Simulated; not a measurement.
Is this GaP structure a true minimum?

It was reached by relaxing an invented guess, and it needn't be the stable form of this composition.

These are results of an electronic-structure code, DFT PBE, scalar-relativistic, plane waves, PAW, not measurements. Settings: cutoff 420 eV, Γ-centred mesh 4×4×4 on the computed 12-atom cell, Gaussian smearing of 0.02 eV; no spin polarisation.

The cell below (12 atoms, space group Pm-3n (No. 223)) is relaxed within its symmetry.

```
Ga P
1.0
     6.78348    0.00000    0.00000
     0.00000    6.78348    0.00000
     0.00000    0.00000    6.78348
Ga P
6 6
Direct
  0.75000 0.50000 0.00000
  0.50000 0.00000 0.75000
  0.00000 0.75000 0.50000
  0.00000 0.25000 0.50000
  0.25000 0.50000 0.00000
  0.50000 0.00000 0.25000
  0.50000 0.75000 0.00000
  0.75000 0.00000 0.50000
  0.00000 0.50000 0.75000
  0.25000 0.00000 0.50000
  0.00000 0.50000 0.25000
  0.50000 0.25000 0.00000
```

For the test it was strained at random (σ = 1.5 % a component), the atoms were moved at random (σ = 0.05 Å), and all was relaxed again on a coarse 2×2×2 mesh (in the run’s order of axes) with 0.10 eV smearing, with no symmetry imposed.

Question: Does it come back?

Answer: It returns, within 1 meV/atom of the unmoved cell on that mesh and with the same symmetry when read at 0.1 Å (P-1 at 0.01 Å, so small strains and shifts remain). No instability shows in this cell; modes of other wave vectors, which need another repeat, aren't tested.

Wall-clock times with 12 atoms in the input, where recorded: PBE single point, 3.7 s; PBE cell relaxation (2 runs), 36 to 40 s each. They ran on one thread of Arm Neoverse V2. Launch command: `dft run input.yaml --threads 1 --pin off --max-ram 2560MiB --backend cpu --events-out ev --progress --plain --runs-dir out`. This isn't a like-for-like benchmark. The hosts were shared with other jobs. The program was a development build.
